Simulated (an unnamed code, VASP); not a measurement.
**Two plane-wave programs on Li**

```
CELL_PARAMETERS angstrom
2.99409 0.00000 0.00000
0.00000 2.99409 0.00000
0.00000 0.00000 2.71176
ATOMIC_POSITIONS crystal
Li 0.50000 0.50000 0.50000
```

Alike in both runs: task relaxation of cell and atoms; functional PBE; k mesh 6 × 6 × 6; occupations gaussian, width 0.1 eV; no spin polarisation.

|  | VASP | unnamed code |
| --- | --- | --- |
| version | VASP 6.6.1 | unnamed code |
| potentials or method | VASP PAW PBE potentials, release 64 (Li_sv) | scalar-relativistic, plane waves, PAW |
| plane-wave cutoff (eV) | 600 | 420 |
| valence electrons in the cell | 3 | 3 |

VASP gave:

```
gap on the k mesh at the Fermi level, each at its own relaxed structure (eV) : none
relaxed volume (Å³/atom)                                                     : 19.92
relaxed cell length with the largest relative difference (Å)                 : 2.707
energy change over the relaxation (meV/atom)                                 : -54
```

Problem. What did the unnamed code give for the same quantities?

Solution. gap on the k mesh at the Fermi level, each at its own relaxed structure (eV): none; relaxed volume (Å³/atom): 20.37; relaxed cell length with the largest relative difference (Å): 2.731; energy change over the relaxation (meV/atom): -50.

A gap of «none» marks a metal or a gap that the smearing closes.

Caveats: the k mesh is coarse (spacing up to 0.39 Å⁻¹), so the values aren't converged; the cutoff is under 1.25 times the usual one of these potentials, so pressure, stress and relaxed cells hold a basis-set (Pulay) error (VASP); the volume moved by over 15 % (VASP).

Cost of the runs:

|  | VASP | unnamed code |
| --- | --- | --- |
| wall time | not given | 1.5 s |
| run on | 1 core | 1 thread |
| processor | AMD EPYC 7R13 (Zen 3) | Intel Xeon 6975P-C (Granite Rapids) |
| launch command | `mpirun -np 1 vasp_std > vasp.out` | `dft run input.yaml --threads 1 --pin off --max-ram 2560MiB --backend cpu --events-out ev --progress --plain --runs-dir out` |

Each run was timed once on a shared host, so it is rough. The unnamed code's time covers its whole relaxation, of 5 steps. The unnamed code was a development build. These times show the scale of the cost.
